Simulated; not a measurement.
# LaAs: a single-point run

Wanted: a converged single-point run for LaAs, and a check of what comes out. The structure is shown as the input types it. The cell is built on a prototype (zincblende) and needn't be the phase found in nature.

Program: an electronic-structure code. Level of theory: density functional or hybrid calculation with the settings of its input, plane waves (as first typed). These are calculated values, not measurements.

3 further runs of the same task are left out: 1 for a known fault of the program, 2 that didn't finish.

### Step 1. The starting structure

The structure is cubic, space group F-43m (No. 216). The conventional cell has a = 6.800 Å, b = 6.800 Å, c = 6.800 Å, α = 90.00°, β = 90.00°, γ = 90.00°. La (site symmetry -43m) has 4 As at 2.94 Å as nearest neighbours. As (site symmetry -43m) has 4 La at 2.94 Å as nearest neighbours.

As a file:

```xyz
2
Lattice="0.0000 3.4001 3.4001 3.4001 0.0000 3.4001 3.4001 3.4001 0.0000" Properties=species:S:1:pos:R:3 pbc="T T T"
La    0.0000    0.0000    0.0000
As    1.7001    1.7001    1.7001
```

### Step 2. The calculation

File input.yaml:

```yaml
crystal:
  lattice:
    - [0.0, 3.4001315603, 3.4001315603]
    - [3.4001315603, 0.0, 3.4001315603]
    - [3.4001315603, 3.4001315603, 0.0]
  atoms:
    - { symbol: La, position: [0.0, 0.0, 0.0] }
    - { symbol: As, position: [0.25, 0.25, 0.25] }
kpoints:
  mp_grid: { grid: [4, 4, 4] }
hamiltonian:
  xc: pbe
scf:
  occupations: { method: fixed }
  n_extra_bands: 4
  max_iter: 74
output:
  forces: true
  stress: true
  eigenvalues: true
basis:
  ecutwfc: 120
```

Started as:

```bash
dft run input.yaml --threads 4 --pin off --max-ram 3686MiB --backend cpu --events-out ev --progress --plain --runs-dir out
```

**Question.** How will this run end, and is anything wrong with its input?

This run ends as converged, with warnings (cutoff below recommended). Its log warns: «basis.ecutwfc = 120 eV is below the records' recommended 420 eV ...»

Look at the input: basis.ecutwfc is 120. The basis cutoff is far too low: the plane waves can't represent the orbitals near the cores. The potentials' recommended cutoff is 420 eV.

The test: delete basis.ecutwfc (the default then holds).

Cost: of two timed runs behind this (inputs of 2 atoms), the shorter needed 0.29 s of wall time and the longer 0.7 s, on 4 threads of Arm Neoverse V1. For example: PBE single point, 0.7 s. The hosts were shared with other jobs. The program was a development build.
